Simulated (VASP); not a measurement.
ScS:

```
Sc S
1.0
     0.00000    2.69106    2.69106
     2.69106    0.00000    2.69106
     2.69106    2.69106    0.00000
Sc S
1 1
Direct
  0.00000 0.00000 0.00000
  0.25000 0.25000 0.25000
```

The cell was built by a generator and needn't be a form met in nature.

* Program: VASP 6.6.1
* Task: relaxation of cell and atoms
* Functional: PBE
* Potentials or basis: VASP PAW PBE potentials, release 64 (Sc_sv, S)
* Cutoff: 520 eV
* k mesh: 7 × 7 × 7
* Occupations: gaussian, width 0.15 eV
* Spin: no spin polarisation

At the start: pressure 21.3 GPa; volume 19.49 Å³/atom.

**Question.** Where does the relaxation end?

**Answer.** Over 3 steps the energy falls by 251.2 meV/atom and the volume is 23.99 Å³/atom (+23.1 %); space group F-43m (No. 216, to 0.05 Å).

Step by step:
| step | energy change (eV) | largest force (eV/Å) | pressure (GPa) | volume (Å³) |
| --- | --- | --- | --- | --- |
| 1 | 0.0000 | 0.0000 | 21.34 | 38.98 |
| 2 | -0.3008 | 0.0000 | -7.55 | 55.52 |
| 3 | -0.5024 | 0.0000 | -0.32 | 47.99 |

Final structure:
```
Sc S
1.0
     0.00000    2.88426    2.88426
     2.88426    0.00000    2.88426
     2.88426    2.88426    0.00000
Sc S
1 1
Direct
  0.00000 0.00000 0.00000
  0.25000 0.25000 0.25000
```

Caveat: the volume moved by over 15 % at a fixed basis, so the end points are rough.

Cost: the PBE cell relaxation behind this (2 atoms in its input) took 11 s (wall time) on one MPI rank of Intel Xeon 6975P-C (Granite Rapids). Command: `mpirun -np 1 vasp_std > vasp.out`. The host was shared with other jobs.
